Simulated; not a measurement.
Elements on the sites of an ideal rutile lattice, at a guessed lattice constant:

```yaml
crystal:
  lattice:
    - [3.89555, -3.89555, 0.00000]
    - [-3.89555, -3.89555, 0.00000]
    - [0.00000, 3.89555, -5.06421]
  atoms:
    - { symbol: O, position: [0.75000, 0.44500, 0.50000] }
    - { symbol: O, position: [0.50000, 0.19500, 0.00000] }
    - { symbol: O, position: [0.25000, 0.94500, 0.50000] }
    - { symbol: O, position: [0.00000, 0.69500, 0.00000] }
    - { symbol: O, position: [0.75000, 0.05500, 0.50000] }
    - { symbol: O, position: [0.50000, 0.80500, 0.00000] }
    - { symbol: O, position: [0.25000, 0.55500, 0.50000] }
    - { symbol: O, position: [0.00000, 0.30500, 0.00000] }
    - { symbol: O, position: [0.93000, 0.12500, 0.25000] }
    - { symbol: O, position: [0.68000, 0.87500, 0.75000] }
    - { symbol: O, position: [0.43000, 0.62500, 0.25000] }
    - { symbol: O, position: [0.18000, 0.37500, 0.75000] }
    - { symbol: O, position: [0.32000, 0.12500, 0.25000] }
    - { symbol: O, position: [0.07000, 0.87500, 0.75000] }
    - { symbol: O, position: [0.82000, 0.62500, 0.25000] }
    - { symbol: O, position: [0.57000, 0.37500, 0.75000] }
    - { symbol: Si, position: [0.50000, 0.50000, 0.00000] }
    - { symbol: Si, position: [0.25000, 0.25000, 0.50000] }
    - { symbol: Si, position: [0.00000, 0.00000, 0.00000] }
    - { symbol: Ge, position: [0.75000, 0.75000, 0.50000] }
    - { symbol: Ge, position: [0.62500, 0.12500, 0.25000] }
    - { symbol: Ge, position: [0.37500, 0.87500, 0.75000] }
    - { symbol: Ge, position: [0.12500, 0.62500, 0.25000] }
    - { symbol: Ge, position: [0.87500, 0.37500, 0.75000] }
```

Cell and atoms were relaxed without symmetry on coarser meshes and computed once more. Level of theory: DFT PBE, scalar-relativistic, plane waves, PAW.

Settings: cutoff 420 eV, Γ-centred mesh 4×4×4 on the computed 24-atom cell, Gaussian smearing of 0.02 eV; no spin polarisation.

The relaxation ran on 3×3×3 k points with a smearing of 0.1 eV, from sites shaken by 0.02 Å.

Problem. What does the relaxation give?

Solution. A volume of 9.08 Å³/atom and a gap on the mesh of 2.30 eV. It lies 1.94 eV/atom below the elements' standard states (static lattices, no corrections for gases). The atoms leave their sites by 0.05 Å (root mean square) and 0.09 Å at most, and the cell stretches by up to 0.7 % at fixed volume.

```
O Si Ge
1.0
     4.40824   -4.40798    0.00001
    -4.37338   -4.37312    0.00001
    -0.01743    4.39056   -5.65078
O Si Ge
16 3 5
Direct
  0.75020 0.44528 0.49908
  0.50038 0.20323 0.99939
  0.25020 0.95117 0.49909
  0.00007 0.70292 0.99878
  0.75021 0.05572 0.49909
  0.50038 0.79808 0.99939
  0.25022 0.54983 0.49908
  0.00007 0.29777 0.99878
  0.94257 0.12653 0.25115
  0.69317 0.88271 0.76352
  0.42873 0.61828 0.23465
  0.19050 0.37446 0.74702
  0.30992 0.12655 0.25116
  0.07170 0.88272 0.76351
  0.80727 0.61830 0.23467
  0.55785 0.37447 0.74702
  0.49737 0.49766 0.99338
  0.25023 0.25051 0.49909
  0.00309 0.00335 0.00480
  0.75022 0.75050 0.49909
  0.62395 0.12423 0.24655
  0.37619 0.87648 0.75103
  0.12424 0.62452 0.24713
  0.87648 0.37677 0.75161
```

Cost: 2 runs of about 7.1 core-minutes in all (earlier runs that led there not counted), on Intel Xeon Platinum 8488C (Sapphire Rapids) (shared hosts).